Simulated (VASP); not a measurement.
Here is a VASP 6.6.1 calculation.

File INCAR:

```
PREC = Accurate
ENCUT = 400
EDIFF = 1E-7
ISMEAR = 0
SIGMA = 0.03
LREAL = Auto
LASPH = True
NELM = 60
ALGO = Fast
ISIF = 2
LWAVE = False
LCHARG = False
GGA = MK
LUSE_VDW = True
AGGAC = 0.0
PARAM1 = 0.1234
PARAM2 = 0.711357
ZAB_VDW = -1.8867
NBANDS = 148
ISYM = 0
```

KPOINTS

```
Automatic mesh
0
Gamma
  1 1 1
```

File POSCAR:

```
Si49H20
1.0
    7.6805938572      7.6805938572      0.0000000000
   -7.6805938572      7.6805938572      0.0000000000
    0.0000000000      0.0000000000     23.4276500000
Si H
49 20
Direct
    0.6934000000      0.3021000000      0.4070000000
    0.8173000000      0.6797000000      0.4100000000
    0.0622000000      0.9423000000      0.4088000000
    0.3064000000      0.1940000000      0.4309000000
    0.9656000000      0.5372000000      0.4389000000
    0.2127000000      0.7879000000      0.4254000000
    0.4607000000      0.0322000000      0.4448000000
    0.5471000000      0.4494000000      0.4262000000
    0.8784000000      0.3888000000      0.3766000000
    0.8776000000      0.8713000000      0.3745000000
    0.1377000000      0.1264000000      0.3754000000
    0.3793000000      0.3652000000      0.3778000000
    0.1139000000      0.6257000000      0.3767000000
    0.3750000000      0.8900000000      0.3780000000
    0.6048000000      0.1176000000      0.3794000000
    0.6248000000      0.6167000000      0.3762000000
    0.0007000000      0.2514000000      0.3229000000
    0.0055000000      0.7482000000      0.3119000000
    0.2530000000      0.9980000000      0.3130000000
    0.4992000000      0.2496000000      0.3148000000
    0.2497000000      0.4982000000      0.3248000000
    0.4983000000      0.7533000000      0.3241000000
    0.7448000000      0.0025000000      0.3230000000
    0.7515000000      0.4998000000      0.3130000000
    0.8734000000      0.1261000000      0.2644000000
    0.8766000000      0.6254000000      0.2568000000
    0.1264000000      0.8771000000      0.2565000000
    0.3761000000      0.1250000000      0.2570000000
    0.1266000000      0.3747000000      0.2636000000
    0.3742000000      0.6254000000      0.2652000000
    0.6253000000      0.8736000000      0.2634000000
    0.6224000000      0.3755000000      0.2583000000
    0.7503000000      0.2496000000      0.2031000000
    0.7486000000      0.7515000000      0.2023000000
    0.9969000000      0.0031000000      0.2028000000
    0.2489000000      0.2514000000      0.2024000000
    0.0031000000      0.4976000000      0.2023000000
    0.2523000000      0.7479000000      0.2026000000
    0.5021000000      0.9972000000      0.2023000000
    0.4969000000      0.5028000000      0.2031000000
    0.8750000000      0.3750000000      0.1455000000
    0.8750000000      0.8750000000      0.1455000000
    0.1250000000      0.1250000000      0.1455000000
    0.3750000000      0.3750000000      0.1455000000
    0.1250000000      0.6250000000      0.1455000000
    0.3750000000      0.8750000000      0.1455000000
    0.6250000000      0.1250000000      0.1455000000
    0.6250000000      0.6250000000      0.1455000000
    0.2565000000      0.7408000000      0.5212000000
    0.9516000000      0.2984000000      0.1067000000
    0.7984000000      0.4516000000      0.1067000000
    0.9516000000      0.7984000000      0.1067000000
    0.7984000000      0.9516000000      0.1067000000
    0.2016000000      0.0484000000      0.1067000000
    0.0484000000      0.2016000000      0.1067000000
    0.4516000000      0.2984000000      0.1067000000
    0.2984000000      0.4516000000      0.1067000000
    0.2016000000      0.5484000000      0.1067000000
    0.0484000000      0.7016000000      0.1067000000
    0.4516000000      0.7984000000      0.1067000000
    0.2984000000      0.9516000000      0.1067000000
    0.7016000000      0.0484000000      0.1067000000
    0.5484000000      0.2016000000      0.1067000000
    0.7016000000      0.5484000000      0.1067000000
    0.5484000000      0.7016000000      0.1067000000
    0.3869000000      0.7764000000      0.5332000000
    0.1734000000      0.8044000000      0.5625000000
    0.2429000000      0.6045000000      0.5280000000
    0.2563000000      0.2364000000      0.4874000000
```

Potentials or basis: VASP PAW PBE potentials, release 64 (Si, H).

Command:

```sh
$ cat potpaw_PBE.64/Si/POTCAR potpaw_PBE.64/H/POTCAR > POTCAR
$ mpirun -np 8 vasp_gam > vasp.out
```

(1) Estimate the largest force.

(2) Estimate the band gap on the k mesh.

Results:

(1) 0.389 eV/Å.

(2) 0.50 eV, direct.

Caveat: the PAW data sets were made with another functional, which shifts forces and pressure a little.

Timing: the rev-vdW-DF2 single point behind this (69 atoms in its input) needed 4.3 min of wall time on 8 MPI ranks of Intel Xeon 6975P-C (Granite Rapids). The host was shared with other jobs, which can slow a run.
